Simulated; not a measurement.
This Al₅GaSb₆ structure is the end of a relaxation. The cell was found from a structure generator's guess, not taken from experiment.

The calculation used DFT PBE, scalar-relativistic, plane waves, PAW. Cutoff 420 eV, Γ-centred mesh, Gaussian smearing, no spin polarisation.

```yaml
crystal:
  lattice:
    - [4.40555, 0.00000, 0.00000]
    - [0.00000, 4.40555, 0.00000]
    - [0.00000, 0.00000, 18.62570]
  atoms:
    - { symbol: Al, position: [0.00000, 0.00000, 0.16685] }
    - { symbol: Al, position: [0.50000, 0.50000, 0.33376] }
    - { symbol: Al, position: [0.50000, 0.50000, 0.66624] }
    - { symbol: Al, position: [0.00000, 0.00000, 0.83315] }
    - { symbol: Al, position: [0.50000, 0.50000, 0.00000] }
    - { symbol: Ga, position: [0.00000, 0.00000, 0.50000] }
    - { symbol: Sb, position: [0.50000, 0.00000, 0.91659] }
    - { symbol: Sb, position: [0.00000, 0.50000, 0.08341] }
    - { symbol: Sb, position: [0.50000, 0.00000, 0.25029] }
    - { symbol: Sb, position: [0.00000, 0.50000, 0.41690] }
    - { symbol: Sb, position: [0.50000, 0.00000, 0.58310] }
    - { symbol: Sb, position: [0.00000, 0.50000, 0.74971] }
```

Formation energies are uncorrected and refer to the elements' standard structures at the same level.

(1) Find its symmetry and describe it.

(2) How far does it lie from the elements in energy?

(3) Is it a metal?

## Answers

(1) P-4m2 (No. 115), with Al and Ga ordered on zinc blende sites. Conventional cell: a = 4.406 Å, c = 18.626 Å. Al on a site of symmetry 2mm is surrounded by 4 Sb at 2.70 Å; Al on a second site of symmetry 2mm is surrounded by 4 Sb at 2.69–2.70 Å; around Ga lie 4 Sb at 2.69 Å; around Sb on its first site lie 4 Al at 2.70 Å; 3 more sites not described.

(2) −0.168 eV/atom. It lies below the elements, which doesn't yet make it stable against other compounds or structures.

(3) No, the gap on the 6×6×2 mesh is 0.86 eV.

The last run used a 6×6×2 mesh (in the run's order of axes) for its 12-atom cell and Gaussian smearing of 0.02 eV. These runs have no spin–orbit coupling, which can matter for Sb. Kohn–Sham gaps at this level usually fall short of measured ones. The missing spin–orbit coupling can work the other way here. A later test with randomly moved atoms came back to the same energy, though modes that don't fit the test's cell weren't probed.

Wall times with 12 atoms in the input, where recorded: PBE single point, 2.8 s; PBE cell relaxation, 21 s. They ran on 4 threads of AMD EPYC 7R43 (Zen 3). Launch command: `dft run input.yaml --threads 4 --pin off --max-ram 8192MiB --backend cpu --events-out ev --progress --plain --runs-dir out`. This isn't a like-for-like benchmark. The hosts were shared, and the program was a development build.
